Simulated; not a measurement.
A trial cell of AlInCl₄, before relaxation:

```cif
data_structure
_symmetry_space_group_name_H-M 'P 1'
_symmetry_Int_Tables_number 1
_cell_length_a 5.8980
_cell_length_b 5.8980
_cell_length_c 5.8980
_cell_angle_alpha 60.000
_cell_angle_beta 60.000
_cell_angle_gamma 60.000
_cell_volume 145.07
loop_
_atom_site_label
_atom_site_type_symbol
_atom_site_fract_x
_atom_site_fract_y
_atom_site_fract_z
_atom_site_occupancy
Al1 Al 0.00000 0.00000 0.00000 1
In1 In 0.25000 0.25000 0.25000 1
Cl1 Cl 0.12211 0.62596 0.62596 1
Cl2 Cl 0.62596 0.12211 0.62596 1
Cl3 Cl 0.62596 0.62596 0.12211 1
Cl4 Cl 0.62596 0.62596 0.62596 1
```

Method: DFT PBE, scalar-relativistic, plane waves, PAW. Cutoff 420 eV, Gaussian smearing, Γ-centred meshes. Cell and atoms relax on a converged mesh. In metals the finer mesh still leaves noise of several meV/atom or more. The steps can't lower the symmetry of their start. No spin polarisation.

A guess keeps its type if space group and coordination stay and the shape of the cell changes little (axis ratios within about 15 %, angles within 6°); the volume may change.

Task: Does it keep its structure type, or change into something else?

Result: It keeps its type. The symmetry stays F-43m (No. 216). The volume per atom grows by 10.5 %, from 24.2 to 26.7 Å³. The shortest distance goes from 2.93 Å (Cl–Cl) to 3.05 Å (Cl–Cl). Counting neighbours within 15 % of an atom's shortest distance, the start has Al 16, Cl 6, In 16 and the end Al 16, Cl 6, In 16.

Formation energies are uncorrected and refer to the elements' standard structures at the same level (Cl₂ as a molecule).

Task: At what energy does it end?

Result: +0.10 eV/atom. It can't be a ground state, since the elements alone are lower.

The last run used an 8×8×8 mesh for its 6-atom cell and Gaussian smearing of 0.10 eV. The cell is a metal run without spin; a magnetic state may lie lower. Symmetry constrained the relaxation, so the result can be a saddle point.

Wall time of the runs with 6 atoms in the input, where recorded: PBE single point, 2.4 s; PBE cell relaxation (2 runs), 18 to 39 s each. They ran on one thread of Intel Xeon 6975P-C (Granite Rapids). Launch command: `dft run input.yaml --threads 1 --pin off --max-ram 2048MiB --backend cpu --events-out ev --progress --plain --runs-dir out`. This isn't a like-for-like benchmark. The hosts were shared, and the program was a development build.
